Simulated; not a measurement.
## Is this ZnBr2 structure stable?

The structure comes from a generated guess, relaxed at this level; another structure or a mixture of phases may lie lower.

Level of theory: DFT PBE, scalar-relativistic, plane waves, PAW. Cutoff 420 eV, Γ-centred 4×6×4 mesh (6-atom cell), Gaussian smearing of 0.02 eV, no spin polarisation.

Space group Pmma (No. 51). a = 6.475 Å, b = 3.874 Å, c = 7.433 Å, α = 90.00°, β = 90.00°, γ = 90.00°
| atom | site | symmetry | x | y | z |
| --- | --- | --- | --- | --- | --- |
| Zn | 2a | .2/m. | 0.0000 | 0.0000 | 0.0000 |
| Br | 2e | mm2 | 0.7500 | 0.0000 | 0.2469 |
| Br | 2f | mm2 | 0.7500 | 0.5000 | 0.8292 |

The zero of energy is the elements' standard structures at the same level; no fitted shifts are applied. The references include crystalline Br.

Problem. These tests were run: energy against the elements; phonons on a 1×2×1 q mesh. What do they show?

Solution.

```csv
test,result
energy against the elements,−0.747 eV/atom
phonons on a 1×2×1 q mesh,imaginary modes down to 86i cm⁻¹
```

It fails one test: phonons on a 1×2×1 q mesh. So it isn't even a local minimum.

Weakly bound directions are ill-defined at this level, which has no dispersion term. The reference form of Br is held partly by dispersion forces, which this level lacks. The run for the phonons used a 4×6×4 k mesh.

Wall times, where recorded: PBE single point (6 atoms), 7.9 s; PBE cell relaxation (2 runs, 6 atoms), 67 s to 2.2 min each; PBE phonon run, 14 min. They ran on one thread of Arm Neoverse V2. Launch command: `dft run input.yaml --threads 1 --pin off --max-ram 2560MiB --backend cpu --events-out ev --progress --plain --runs-dir out`. This isn't a like-for-like benchmark. The hosts were shared, and the program was a development build.
